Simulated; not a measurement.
This BeB2 structure is the end of a relaxation. The cell was found from a structure generator's guess, not taken from experiment.

Method: DFT PBE, scalar-relativistic, plane waves, PAW. Cutoff 420 eV, Γ-centred mesh, Gaussian smearing, no spin polarisation.

```xyz
6
Lattice="3.2639 0.0000 0.0000 -1.6320 2.8267 0.0000 0.0000 0.0000 5.3440" Properties=species:S:1:pos:R:3 pbc="T T T"
Be    0.0000    1.8844    0.0000
Be    1.6320    0.9422    0.0000
B     0.0000    1.8844    1.7820
B     1.6320    0.9422    1.7820
B     1.6320    0.9422    3.5620
B     0.0000    1.8844    3.5620
```

Formation energies are uncorrected and refer to the elements' standard structures at the same level.

Q: Find its symmetry and describe it.

A: P6/mmm (No. 191). Conventional cell: a = 3.264 Å, c = 5.344 Å. Around Be lie 2 B at 1.78 Å and 3 Be at 1.88 Å; B is surrounded by 4 B at 1.78–1.88 Å and 1 Be at 1.78 Å.

Q: What is its formation energy per atom?

A: +0.88 eV/atom. It can't be a ground state, since the elements alone are lower.

Q: Is it a metal?

A: Yes, bands cross the Fermi level on the 15×15×8 mesh.

The last run used a 15×15×8 mesh (in the run's order of axes) for its 6-atom cell and Gaussian smearing of 0.10 eV. Symmetry constrained the relaxation, so the result can be a saddle point.

Wall time of the runs with 6 atoms in the input, where recorded: PBE single point, 1.1 s; PBE cell relaxation (2 runs), 17 to 30 s each. They ran on one thread of Arm Neoverse V2. Each time covers all that its run computed. The hosts were shared, so the times are rough. The program was a development build.
